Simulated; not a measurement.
The base level is the program, DFT PBE, scalar-relativistic, plane waves, PAW. All cells share a 420 eV cutoff and Γ-centred k meshes spaced about 0.3 Å⁻¹ or finer (0.25 for metals, 2π included). No spin polarisation.

Structures of Sc3PIr4, relaxed with PBE:

A.

Space group P4/mmm (No. 123). a = 3.222 Å, b = 3.222 Å, c = 12.394 Å, α = 90.00°, β = 90.00°, γ = 90.00°
```json
{"atom": "Sc", "site": "2g", "symmetry": "4mm", "x": "0.0000", "y": "0.0000", "z": "0.2401"}
{"atom": "Sc", "site": "1b", "symmetry": "4/mmm", "x": "0.0000", "y": "0.0000", "z": "0.5000"}
{"atom": "P", "site": "1a", "symmetry": "4/mmm", "x": "0.0000", "y": "0.0000", "z": "0.0000"}
{"atom": "Ir", "site": "2h", "symmetry": "4mm", "x": "0.5000", "y": "0.5000", "z": "0.1118"}
{"atom": "Ir", "site": "2h", "symmetry": "4mm", "x": "0.5000", "y": "0.5000", "z": "0.3699"}
```

B.

Space group I4/mmm (No. 139). a = 6.988 Å, b = 6.988 Å, c = 5.697 Å, α = 90.00°, β = 90.00°, γ = 90.00°
```csv
atom,site,symmetry,x,y,z
Sc,4d,-4m2,0.0000,0.5000,0.2500
Sc,2b,4/mmm,0.0000,0.0000,0.5000
P,2a,4/mmm,0.0000,0.0000,0.0000
Ir,8h,m.2m,0.7234,0.7234,0.5000
```

C.

Space group I-43m (No. 217). a = 6.384 Å, b = 6.384 Å, c = 6.384 Å, α = 90.00°, β = 90.00°, γ = 90.00°
```
atom  site  symmetry       x       y       z
  Sc    6b     -42.m  0.5000  0.0000  0.0000
   P    2a      -43m  0.0000  0.0000  0.0000
  Ir    8c       .3m  0.2801  0.2801  0.2801
```

With PBE the energies per atom relative to A are: B +146 meV, C +26 meV.

**Question.** What do the differences become with r2SCAN (500 eV) at these PBE geometries?

**Answer.** The order stays A < C < B.

```
cell   group  coarse PBE screen (meV/atom, to 10)  PBE, fine mesh (meV/atom)  r2SCAN at the PBE cell (meV/atom)  r2SCAN pressure (GPa)  gap PBE (eV)  gap r2SCAN (eV)
   A  P4/mmm                                    0                          0                                  0                   -2.8          0.00             0.00
   B  I4/mmm                                  190                        146                                134                   -3.0          0.00             0.00
   C   I-43m                                   60                         26                                 13                   -3.0          0.00             0.00
```

Energies count from A, gaps are read on the mesh, and pressure is positive in compression.

The k mesh leaves some 4 meV/atom of noise in the energy of each metallic cell. Spin–orbit coupling, which can matter for Ir, is left out. Trial moments fell under 0.15 μB along the way in P4/mmm, I4/mmm and I-43m; another start might hold them. With atoms moved at random, A (by 42 meV/atom) fell into a lower structure. B and C had no clear such test and can be saddle points.

Wall time of the runs, where recorded: PBE single point (3 runs, 8 atoms), 36 to 75 s each on one thread; r2SCAN single point (3 runs, 8 atoms), 73 s to 1.9 min each on one thread; PBE cell relaxation (3 runs, 8 atoms), 3.6 to 5.9 min each on one thread; PBE phonon run, 35 min on 3 threads. They ran on Intel Xeon at 2.5 GHz (Skylake/Cascade Lake). Launch command of the longest: `dft run input.yaml --threads 3 --pin off --max-ram 7680MiB --backend cpu --events-out ev --progress --plain --runs-dir out`. This isn't a like-for-like benchmark. The hosts were shared, so the times are rough. The program was a development build.
